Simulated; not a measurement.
**A two-dimensional sheet of Ta₂CCl₂ of the M2XT2-fcc type: a line through an energy map**

One line of a two-coordinate grid on a two-dimensional sheet of Ta₂CCl₂ of the M2XT2-fcc type (5 atoms in the cell): thickness: height of Cl4 above Cl5, all heights scaled alike is varied, at lattice constant a of the sheet (both vectors scaled alike) = 3.242 Å.

Computed with an electronic-structure code (DFT PBE+D3(BJ), scalar-relativistic, plane waves, PAW, unless a step's input says otherwise).

18 further runs of the same task are left out: 18 set aside as unsound or not needed.

### Step 1. The system as given

It takes space group P-3m1 (No. 164, trigonal). The conventional cell has a = 3.242 Å, b = 3.242 Å, c = 36.147 Å, α = 90.00°, β = 90.00°, γ = 120.00°. Ta (site symmetry 3m) has 3 C at 2.13 Å and 3 Cl at 2.54 Å as nearest neighbours. C (site symmetry -3m) is surrounded by 6 Ta at 2.13 Å. Cl (site symmetry 3m) has 3 Ta at 2.54 Å as nearest neighbours.

Coordinates:

```cif
data_structure
_symmetry_space_group_name_H-M 'P 1'
_symmetry_Int_Tables_number 1
_cell_length_a 3.2420
_cell_length_b 3.2420
_cell_length_c 36.1469
_cell_angle_alpha 90.000
_cell_angle_beta 90.000
_cell_angle_gamma 120.000
_cell_volume 329.02
loop_
_atom_site_label
_atom_site_type_symbol
_atom_site_fract_x
_atom_site_fract_y
_atom_site_fract_z
_atom_site_occupancy
Ta1 Ta 0.33333 0.66667 0.49847 1
Ta2 Ta 0.66667 0.33333 0.44214 1
C1 C 0.00000 0.00000 0.47030 1
Cl1 Cl 0.66667 0.33333 0.54601 1
Cl2 Cl 0.33333 0.66667 0.39460 1
```

This is the geometry of the first run shown, built on a cell relaxed beforehand with the same method.

### Step 2. Plan of the line

Atoms count from 1 in the order of the input.

The lattice constant and the thickness of a sheet are varied, nothing relaxed.

First coordinate, lattice constant a of the sheet (both vectors scaled alike): 7 values from 3.154 to 3.417 Å. Second coordinate, thickness: height of Cl4 above Cl5, all heights scaled alike: 7 values from 5.473 to 6.073 Å.

Nothing else is relaxed. Points are written as (first, second).

### Step 3. Grid point (3.242 Å, 5.473 Å)

Along c the cell is not periodic, so the sheet has no images above or below.

input.yaml reads:

```yaml
crystal:
  lattice:
    - [3.242, 0.0, 0.0]
    - [-1.621, 2.8076543591, 0.0]
    - [0.0, 0.0, 36.1468946536]
  atoms:
    - { symbol: Ta, position: [0.3333333333, 0.6666666667, 0.4984711466] }
    - { symbol: Ta, position: [0.6666666667, 0.3333333333, 0.4421352409] }
    - { symbol: C, position: [0.0, 0.0, 0.4703031938] }
    - { symbol: Cl, position: [0.6666666667, 0.3333333333, 0.5460081755] }
    - { symbol: Cl, position: [0.3333333333, 0.6666666667, 0.394598212] }
  periodic: [true, true, false]
basis:
  ecutwfc: 420
kpoints:
  mp_grid: { grid: [12, 12, 1] }
hamiltonian:
  xc: pbe
  dispersion: d3bj
scf:
  occupations: { method: gaussian, width: 0.1 }
output:
  forces: true
  stress: true
  eigenvalues: true
  write_density: true
  write_potential: true
  elf: true
  volumetric_format: npy
```

On the command line:

```sh
dft run input.yaml --threads 1 --pin off --max-ram 3072MiB --backend cpu --events-out ev --progress --plain --runs-dir out
```

The program printed, shortened:

```text
Warning: RAYON_NUM_THREADS=1 ignored (pool sized by the plan → 1); use --threads N
[...]
Pseudopotentials: kind: paw
Pseudopotential: Ta, paw, valence charge 13, recommended cutoff 420 eV (normal), Ta.paw
Pseudopotential: C, paw, valence charge 4, recommended cutoff 420 eV (normal), C.paw
Pseudopotential: Cl, paw, valence charge 7, recommended cutoff 420 eV (normal), Cl.paw
Functional definition: PBE
[...]
Crystal: 5 atoms, lattice volume = 329.024 Å³
Basis set: ecut = 420 eV, 6541 PW (Γ), exchange–correlation on 48×48×486 points (8 copies of the dense FFT grid, shifted against one another)
Bands: 27, of which v1, the nominal top of the filled ones, is band 22 counted from 1 (21 counted from 0)
Symmetry: 12 space group operations
Space group: P-3m1 (ITA 164), of the structure as read, at distance tolerance 6.9e-5 Å
k-points: 19 of 144
[...]
SCF iter   1: F=—  HF=-22280.304648 eV  |F-HF|=—  |Δ(HF+E_count)|=         —  Δρ=4.56e-3  dr2=5.92e-1  ethr=1.77e-3  ⟨swp⟩=13.2  Hψ=4158  notcnv=0
[...]
SCF iter   8: F=-22280.199858 eV  HF=-22280.199858 eV  |F-HF|=6.14e-8  |Δ(HF+E_count)|=   2.05e-7  Δρ=1.92e-6  dr2=9.33e-9  ethr=2.27e-10  ⟨swp⟩=27.6  Hψ=6860  notcnv=0
[...]
WARN: The input density's exchange-correlation potential varies sharply where the density is thin. Do not read a vacuum level from v_tot or v_xc, or from such a field of the output density. On a cell that repeats whose density bears no net charge and no dipole along the vacuum's axis use [...]
SCF converged after 8 iterations
Free energy (F): -22280.199858 eV
[...]
E sigma→0 (E₀):  -22280.196464 eV
Entropy (-TS):   -0.006788 eV (-1.358 meV/atom)
Fermi energy:    -3.305715 eV
[...]
--- Forces (eV/Å), atoms counted from 1 ---
  atom   1  Ta     0.00000000     0.00000000     1.26749594
  atom   2  Ta    -0.00000000    -0.00000000    -1.26749594
  atom   3  C      0.00000000    -0.00000000     0.00000000
  atom   4  Cl    -0.00000000    -0.00000000     1.20243023
  atom   5  Cl     0.00000000     0.00000000    -1.20243023
[...]
--- 2D stress c σ (N/m, compression-positive) ---
       11.777371       0.000000       0.000000
        0.000000      11.777371       0.000000
        0.000000       0.000000       0.000000
  P = ½ c Tr σ = 11.7774 N/m
--- Band table (eV; the first three rows and the last of 19) ---
[...]
```

Run time: 20 s. Hardware: 1 thread of Arm Neoverse V1, shared host; peak memory 0.54 GiB.

From the log: work function 3.31 eV.

Density in a lattice plane of the grid's cell (edges 3.24 and 36.15 Å, at 0.333 of the third edge), which holds Ta and Cl.

Ten even steps from '0' (0.00 e/Å³) to '9' (4.27 e/Å³):
```
000000
000000
000000
000000
000000
000000
000000
000000
000313
121000
101797
010000
000000
000000
000000
000000
000000
000000
000000
000000
```
Columns run along the first of these edges and rows up along the second, over one cell in 6 and 20 even steps from the bottom left corner. Atoms in the plane (fractional): Ta at (0.67, 0.44), Cl at (0.67, 0.55).

ELF in the same plane.

Ten even steps from ' ' (0.00) to '@' (0.83):
```
            
            
            
            
            
            
            
      ..::..
%%  %%@@++@@
::==::..::::
::++::##==%%
%%@@%%::..::
..::..      
            
            
            
            
            
            
            
```
Columns run along the first of these edges and rows up along the second, over one cell in 6 and 20 even steps from the bottom left corner. Atoms in the plane (fractional): Ta at (0.67, 0.44), Cl at (0.67, 0.55).

Both are smooth fields of the valence electrons: close to the nuclei they are not physical.

Outside the cores ELF peaks at 0.90 beside Cl, off the lines to its neighbours, 0.8 Å from Cl; 0.77 in the shell around C, 0.7 Å from C.

### Step 4. Grid point (3.242 Å, 5.573 Å)

input.yaml reads:

```yaml
crystal:
  lattice:
    - [3.242, 0.0, 0.0]
    - [-1.621, 2.8076543591, 0.0]
    - [0.0, 0.0, 36.1468946536]
  atoms:
    - { symbol: Ta, position: [0.3333333333, 0.6666666667, 0.4989858178] }
    - { symbol: Ta, position: [0.6666666667, 0.3333333333, 0.4416205698] }
    - { symbol: C, position: [0.0, 0.0, 0.4703031938] }
    - { symbol: Cl, position: [0.6666666667, 0.3333333333, 0.5473914202] }
    - { symbol: Cl, position: [0.3333333333, 0.6666666667, 0.3932149673] }
  periodic: [true, true, false]
basis:
  ecutwfc: 420
kpoints:
  mp_grid: { grid: [12, 12, 1] }
hamiltonian:
  xc: pbe
  dispersion: d3bj
scf:
  occupations: { method: gaussian, width: 0.1 }
output:
  forces: true
  stress: true
  eigenvalues: true
```

On the command line:

```sh
dft run input.yaml --threads 1 --pin off --max-ram 3072MiB --backend cpu --events-out ev --progress --plain --runs-dir out
```

The program printed, shortened:

```text
[...]
SCF converged after 7 iterations
Free energy (F): -22280.343035 eV
[...]
E sigma→0 (E₀):  -22280.338999 eV
Entropy (-TS):   -0.008072 eV (-1.614 meV/atom)
Fermi energy:    -3.365151 eV
[...]
--- Forces (eV/Å), atoms counted from 1 ---
  atom   1  Ta     0.00000000     0.00000000     0.96970397
  atom   2  Ta    -0.00000000    -0.00000000    -0.96970397
  atom   3  C      0.00000000     0.00000000     0.00000000
  atom   4  Cl    -0.00000000    -0.00000000     0.83416264
  atom   5  Cl     0.00000000     0.00000000    -0.83416264
[...]
--- 2D stress c σ (N/m, compression-positive) ---
        9.159770       0.000000       0.000000
        0.000000       9.159770       0.000000
        0.000000       0.000000       0.000000
  P = ½ c Tr σ = 9.1598 N/m
--- Band table (eV; the first three rows and the last of 19) ---
[...]
```

Run time: 15 s. Hardware: 1 thread of Arm Neoverse V1, shared host; peak memory 0.54 GiB.

This gives work function 3.37 eV.

### Step 5. Grid point (3.242 Å, 5.773 Å)

input.yaml reads:

```yaml
crystal:
  lattice:
    - [3.242, 0.0, 0.0]
    - [-1.621, 2.8076543591, 0.0]
    - [0.0, 0.0, 36.1468946536]
  atoms:
    - { symbol: Ta, position: [0.3333333333, 0.6666666667, 0.5000151601] }
    - { symbol: Ta, position: [0.6666666667, 0.3333333333, 0.4405912274] }
    - { symbol: C, position: [0.0, 0.0, 0.4703031938] }
    - { symbol: Cl, position: [0.6666666667, 0.3333333333, 0.5501579096] }
    - { symbol: Cl, position: [0.3333333333, 0.6666666667, 0.390448478] }
  periodic: [true, true, false]
basis:
  ecutwfc: 420
kpoints:
  mp_grid: { grid: [12, 12, 1] }
hamiltonian:
  xc: pbe
  dispersion: d3bj
scf:
  occupations: { method: gaussian, width: 0.1 }
output:
  forces: true
  stress: true
  eigenvalues: true
```

On the command line:

```sh
dft run input.yaml --threads 1 --pin off --max-ram 3072MiB --backend cpu --events-out ev --progress --plain --runs-dir out
```

The program printed, shortened:

```text
[...]
SCF converged after 8 iterations
Free energy (F): -22280.490706 eV
[...]
E sigma→0 (E₀):  -22280.487442 eV
Entropy (-TS):   -0.006528 eV (-1.306 meV/atom)
Fermi energy:    -3.552996 eV
[...]
--- Forces (eV/Å), atoms counted from 1 ---
  atom   1  Ta     0.00000000     0.00000000     0.36512997
  atom   2  Ta    -0.00000000    -0.00000000    -0.36512997
  atom   3  C      0.00000000     0.00000000     0.00000000
  atom   4  Cl    -0.00000000    -0.00000000     0.15823281
  atom   5  Cl     0.00000000     0.00000000    -0.15823281
[...]
--- 2D stress c σ (N/m, compression-positive) ---
        4.715297       0.000000       0.000000
        0.000000       4.715297       0.000000
        0.000000       0.000000       0.000000
  P = ½ c Tr σ = 4.7153 N/m
--- Band table (eV; the first three rows and the last of 19) ---
[...]
```

Run time: 15 s. Hardware: 1 thread of Arm Neoverse V1, shared host; peak memory 0.54 GiB.

Read from this run: work function 3.55 eV.

### Step 6. Variant: spin_polarized true

Edit input.yaml of step 5 so:

```diff
@@ -23,3 +23,5 @@
   forces: true
+  eigenvalues: true
   stress: true
-  eigenvalues: true
+magnetization:
+  spin_polarized: true
```

On the command line:

```sh
dft run input.yaml --threads 1 --pin off --max-ram 3072MiB --backend cpu --events-out ev --progress --plain --runs-dir out
```

The program printed, shortened:

```text
Warning: RAYON_NUM_THREADS=1 ignored (pool sized by the plan → 1); use --threads N
band count auto-derived: 30 (N_el = 44.0; filled up to band 22; 27 by the electrons, moments and atoms)
[...]
[... 5 set-up lines as earlier in the session ...]
[...]
Crystal: 5 atoms, lattice volume = 329.024 Å³
Basis set: ecut = 420 eV, 6541 PW (Γ), exchange–correlation on 48×48×486 points (8 copies of the dense FFT grid, shifted against one another)
Bands: 30, of which v1, the nominal top of the filled ones, is band 22 counted from 1 (21 counted from 0)
[... 1 set-up line as earlier in the session ...]
[...]
Spin contamination: 0.0000 ħ² per cell (⟨S²⟩ above its minimum at these occupations)
Per-site moments (μB) at R_I (Å): [(0.0, 0.8901772245543612), (0.0, 0.8901772245543612), (0.0, 0.8901772245543612), (0.0, 1.0747738403918035), (0.0, 1.0747738403918046)]
Free energy (F): -22280.490706 eV
[...]
E sigma→0 (E₀):  -22280.487442 eV
Entropy (-TS):   -0.006528 eV (-1.306 meV/atom)
Fermi energy:    -3.553020 eV
[...]
--- Forces (eV/Å), atoms counted from 1 ---
  atom   1  Ta     0.00000000     0.00000000     0.36530805
  atom   2  Ta     0.00000000    -0.00000000    -0.36530805
  atom   3  C      0.00000000     0.00000000     0.00000000
  atom   4  Cl    -0.00000000     0.00000000     0.15824158
  atom   5  Cl     0.00000000    -0.00000000    -0.15824158
[...]
--- 2D stress c σ (N/m, compression-positive) ---
        4.715512      -0.000000       0.000000
       -0.000000       4.715512       0.000000
        0.000000       0.000000       0.000000
  P = ½ c Tr σ = 4.7155 N/m
--- Band table (eV; the first three rows and the last of 38) ---
[...]
  ° read free of the cell's end (the report's vacuum.weakly_bound_levels)
```

Wall time 25 s (1 thread of Arm Neoverse V1, shared host); peak memory 0.69 GiB.

| run | ending | energy change | gap (eV) | force (eV/Å) | cycles | time |
| --- | --- | --- | --- | --- | --- | --- |
| step 5 | converged | 0 | 0.00 | 0.37 | 8 | 15 s |
| variant | converged | 0.0 meV/atom | 0.00 | 0.37 | 10 | 25 s |

With the changed spin polarisation the energy stays within 0.5 meV/atom: no moment was seeded, so none could form, and both runs end non-magnetic.

### Step 7. Grid point (3.242 Å, 5.873 Å)

input.yaml reads:

```yaml
crystal:
  lattice:
    - [3.242, 0.0, 0.0]
    - [-1.621, 2.8076543591, 0.0]
    - [0.0, 0.0, 36.1468946536]
  atoms:
    - { symbol: Ta, position: [0.3333333333, 0.6666666667, 0.5005298313] }
    - { symbol: Ta, position: [0.6666666667, 0.3333333333, 0.4400765563] }
    - { symbol: C, position: [0.0, 0.0, 0.4703031938] }
    - { symbol: Cl, position: [0.6666666667, 0.3333333333, 0.5515411543] }
    - { symbol: Cl, position: [0.3333333333, 0.6666666667, 0.3890652333] }
  periodic: [true, true, false]
basis:
  ecutwfc: 420
kpoints:
  mp_grid: { grid: [12, 12, 1] }
hamiltonian:
  xc: pbe
  dispersion: d3bj
scf:
  occupations: { method: gaussian, width: 0.1 }
output:
  forces: true
  stress: true
  eigenvalues: true
```

On the command line:

```sh
dft run input.yaml --threads 1 --pin off --max-ram 3072MiB --backend cpu --events-out ev --progress --plain --runs-dir out
```

The program printed, shortened:

```text
[...]
SCF converged after 8 iterations
Free energy (F): -22280.499305 eV
[...]
E sigma→0 (E₀):  -22280.496261 eV
Entropy (-TS):   -0.006089 eV (-1.218 meV/atom)
Fermi energy:    -3.662894 eV
[...]
--- Forces (eV/Å), atoms counted from 1 ---
  atom   1  Ta     0.00000000     0.00000000     0.07221377
  atom   2  Ta    -0.00000000    -0.00000000    -0.07221377
  atom   3  C     -0.00000000     0.00000000     0.00000000
  atom   4  Cl    -0.00000000     0.00000000    -0.14360623
  atom   5  Cl     0.00000000    -0.00000000     0.14360623
[...]
--- 2D stress c σ (N/m, compression-positive) ---
        2.805210       0.000000       0.000000
        0.000000       2.805210       0.000000
        0.000000       0.000000       0.000000
  P = ½ c Tr σ = 2.8052 N/m
--- Band table (eV; the first three rows and the last of 19) ---
[...]
```

Wall time 13 s (1 thread of Arm Neoverse V1, shared host); peak memory 0.54 GiB.

This gives work function 3.66 eV.

### Step 8. The run at (3.242 Å, 5.973 Å)

input.yaml reads:

```yaml
crystal:
  lattice:
    - [3.242, 0.0, 0.0]
    - [-1.621, 2.8076543591, 0.0]
    - [0.0, 0.0, 36.1468946536]
  atoms:
    - { symbol: Ta, position: [0.3333333333, 0.6666666667, 0.5010445025] }
    - { symbol: Ta, position: [0.6666666667, 0.3333333333, 0.4395618851] }
    - { symbol: C, position: [0.0, 0.0, 0.4703031938] }
    - { symbol: Cl, position: [0.6666666667, 0.3333333333, 0.552924399] }
    - { symbol: Cl, position: [0.3333333333, 0.6666666667, 0.3876819886] }
  periodic: [true, true, false]
basis:
  ecutwfc: 420
kpoints:
  mp_grid: { grid: [12, 12, 1] }
hamiltonian:
  xc: pbe
  dispersion: d3bj
scf:
  occupations: { method: gaussian, width: 0.1 }
output:
  forces: true
  stress: true
  eigenvalues: true
```

On the command line:

```sh
dft run input.yaml --threads 1 --pin off --max-ram 3072MiB --backend cpu --events-out ev --progress --plain --runs-dir out
```

The program printed, shortened:

```text
Warning: RAYON_NUM_THREADS=1 ignored (pool sized by the plan → 1); use --threads N
[...]
[... 5 set-up lines as earlier in the session ...]
[...]
Crystal: 5 atoms, lattice volume = 329.024 Å³
Basis set: ecut = 420 eV, 6541 PW (Γ), exchange–correlation on 48×48×486 points (8 copies of the dense FFT grid, shifted against one another)
Bands: 27, of which v1, the nominal top of the filled ones, is band 22 counted from 1 (21 counted from 0)
[... 2 set-up lines as earlier in the session ...]
k-points: 19 of 144
[...]
SCF iter   1: F=—  HF=-22280.558872 eV  |F-HF|=—  |Δ(HF+E_count)|=         —  Δρ=4.31e-3  dr2=5.53e-1  ethr=1.77e-3  ⟨swp⟩=12.2  Hψ=3925  notcnv=0
[...]
SCF iter   8: F=-22280.468474 eV  HF=-22280.468474 eV  |F-HF|=3.72e-8  |Δ(HF+E_count)|=   3.47e-8  Δρ=1.64e-6  dr2=4.99e-9  ethr=2.27e-10  ⟨swp⟩=6.3  Hψ=2240  notcnv=0
[...]
SCF converged after 8 iterations
Free energy (F): -22280.468474 eV
[...]
E sigma→0 (E₀):  -22280.465437 eV
Entropy (-TS):   -0.006074 eV (-1.215 meV/atom)
Fermi energy:    -3.776964 eV
[...]
--- Forces (eV/Å), atoms counted from 1 ---
  atom   1  Ta     0.00000000     0.00000000    -0.19126535
  atom   2  Ta    -0.00000000    -0.00000000     0.19126535
  atom   3  C      0.00000000    -0.00000000     0.00000000
  atom   4  Cl    -0.00000000    -0.00000000    -0.42315095
  atom   5  Cl     0.00000000     0.00000000     0.42315095
[...]
--- 2D stress c σ (N/m, compression-positive) ---
        1.041297       0.000000       0.000000
       -0.000000       1.041297       0.000000
        0.000000       0.000000       0.000000
  P = ½ c Tr σ = 1.0413 N/m
--- Band table (eV; the first three rows and the last of 19) ---
[...]
```

Wall time 17 s (1 thread of Arm Neoverse V1, shared host); peak memory 0.54 GiB.

Read from this run: work function 3.78 eV.

### Step 9. The run at (3.242 Å, 6.073 Å)

input.yaml reads:

```yaml
crystal:
  lattice:
    - [3.242, 0.0, 0.0]
    - [-1.621, 2.8076543591, 0.0]
    - [0.0, 0.0, 36.1468946536]
  atoms:
    - { symbol: Ta, position: [0.3333333333, 0.6666666667, 0.5015591736] }
    - { symbol: Ta, position: [0.6666666667, 0.3333333333, 0.4390472139] }
    - { symbol: C, position: [0.0, 0.0, 0.4703031938] }
    - { symbol: Cl, position: [0.6666666667, 0.3333333333, 0.5543076437] }
    - { symbol: Cl, position: [0.3333333333, 0.6666666667, 0.3862987439] }
  periodic: [true, true, false]
basis:
  ecutwfc: 420
kpoints:
  mp_grid: { grid: [12, 12, 1] }
hamiltonian:
  xc: pbe
  dispersion: d3bj
scf:
  occupations: { method: gaussian, width: 0.1 }
output:
  forces: true
  stress: true
  eigenvalues: true
```

On the command line:

```sh
dft run input.yaml --threads 1 --pin off --max-ram 3072MiB --backend cpu --events-out ev --progress --plain --runs-dir out
```

The program printed, shortened:

```text
Warning: RAYON_NUM_THREADS=1 ignored (pool sized by the plan → 1); use --threads N
[...]
[... 5 set-up lines as earlier in the session ...]
[...]
Crystal: 5 atoms, lattice volume = 329.024 Å³
Basis set: ecut = 420 eV, 6541 PW (Γ), exchange–correlation on 48×48×486 points (8 copies of the dense FFT grid, shifted against one another)
Bands: 27, of which v1, the nominal top of the filled ones, is band 22 counted from 1 (21 counted from 0)
[... 2 set-up lines as earlier in the session ...]
k-points: 19 of 144
[...]
SCF iter   1: F=—  HF=-22280.484357 eV  |F-HF|=—  |Δ(HF+E_count)|=         —  Δρ=4.18e-3  dr2=5.19e-1  ethr=1.77e-3  ⟨swp⟩=11.9  Hψ=3841  notcnv=0
[...]
SCF iter   8: F=-22280.401584 eV  HF=-22280.401584 eV  |F-HF|=2.98e-8  |Δ(HF+E_count)|=   7.49e-8  Δρ=2.04e-6  dr2=1.38e-8  ethr=2.27e-10  ⟨swp⟩=16.5  Hψ=3436  notcnv=0
[...]
SCF converged after 8 iterations
Free energy (F): -22280.401584 eV
[...]
E sigma→0 (E₀):  -22280.398150 eV
Entropy (-TS):   -0.006868 eV (-1.374 meV/atom)
Fermi energy:    -3.890401 eV
[...]
--- Forces (eV/Å), atoms counted from 1 ---
  atom   1  Ta    -0.00000000     0.00000000    -0.41818285
  atom   2  Ta    -0.00000000    -0.00000000     0.41818285
  atom   3  C     -0.00000000     0.00000000     0.00000000
  atom   4  Cl    -0.00000000     0.00000000    -0.68191098
  atom   5  Cl     0.00000000    -0.00000000     0.68191098
[...]
--- 2D stress c σ (N/m, compression-positive) ---
       -0.601088       0.000000       0.000000
        0.000000      -0.601088       0.000000
        0.000000       0.000000       0.000000
  P = ½ c Tr σ = -0.6011 N/m
--- Band table (eV; the first three rows and the last of 19) ---
[...]
```

It took 13 s on 1 thread of Arm Neoverse V1, shared host; peak memory 0.54 GiB.

This gives work function 3.89 eV.

### Step 10. Results

```
thickness: height of Cl4 above Cl5, all heights scaled alike (Å)  step  energy (meV/atom)  slope (meV/atom per Å)  work function of the top face (eV)
                                                           5.473     3                 60                    −335                                3.31
                                                           5.573     4                 31                    −239                                3.37
                                                           5.673     –                 12                    −147                                3.45
                                                           5.773     5                1.7                     −59                                3.55
                                                           5.873     7                  0                      23                                3.66
                                                           5.973     8                  6                      99                                3.78
                                                           6.073     9                 20                     168                                3.89
```

Energies count from the lowest point of the line. Rows without a step come from runs not printed here or follow by symmetry. Slopes come from the forces (and the stress, where the cell changes), not from differences of energies.

| run | outcome |
| --- | --- |
| step 6, run with spin_polarized true (against step 5) | 0.0 meV/atom |

In words: Along the line the energy is lowest at 5.873 Å. Energies and slopes round the minimum, fitted together, put the minimum at 5.8440 Å, with a curvature of about 810 meV/atom per Å². The highest point computed, at 5.473 Å, lies 60 meV/atom above the lowest. This is one cut through a surface in two coordinates; the map's lowest point lies off it. Spin-orbit coupling is left out for Ta.
